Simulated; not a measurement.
Theory: DFT PBE, scalar-relativistic, plane waves, PAW. Settings: cutoff 420 eV, Γ-centred meshes spaced at most about 0.3 Å⁻¹, and about 0.25 Å⁻¹ or finer for metals (2π included), Gaussian smearing. No spin polarisation.

All energies are static (0 K, no zero-point motion).

Compare these two cells of In2SnTe3, each relaxed at this level.

A. Space group P4/mmm (No. 123), tetragonal, a = 5.923 Å, c = 6.048 Å. In on its first site is surrounded by 6 Te at 2.96–3.02 Å; around In on its second site lie 4 Te at 2.96 Å and 2 Sn at 3.02 Å; Sn has 2 In at 3.02 Å; around Te on a site of symmetry mmm lie 4 In at 2.96 Å; around Te on a site of symmetry 4/mmm lie 2 In at 3.02 Å.

B. Space group P6/mmm (No. 191), hexagonal, a = 6.082 Å, c = 6.391 Å. In is surrounded by 3 Sn at 3.51 Å, 3 In at 3.51 Å and 6 Te at 3.65 Å; Sn is surrounded by 6 In at 3.51 Å; Te is surrounded by 4 Te at 3.04 Å and 4 In at 3.65 Å.

Question: Which form is favoured at zero pressure, and by what margin per atom?

Answer: A is lower, by 86 meV/atom. A has space group P4/mmm (No. 123), 35.4 Å³/atom and no gap on its mesh; B has space group P6/mmm (No. 191), 34.1 Å³/atom and no gap. Counting Te atoms around In and Sn (those within 1.25 times the shortest such distance or 1.15 times the sum of covalent radii; the shortest distance is added where it is long for a bond; a slash parts the counts of unlike sites), A has In 4/6, Sn 12 from 4.2 Å and B has In 6 from 3.6 Å, Sn 12 from 4.4 Å. The lower one is the more open, so pressure narrows the difference. Even the lower one lies +0.11 eV/atom against the reference forms of the elements (uncorrected), so neither is stable at this level. Both come from invented guesses. The lowest form computed isn't among them: it has space group P-4m2 (No. 115), 33.3 Å³/atom and lies 250 meV/atom below the best shown.

Spin–orbit coupling, which can matter for Te, is left out. Cells relaxed within their symmetry can be saddle points. Some candidate types were left out of the draw beforehand, so a known form may be missing.
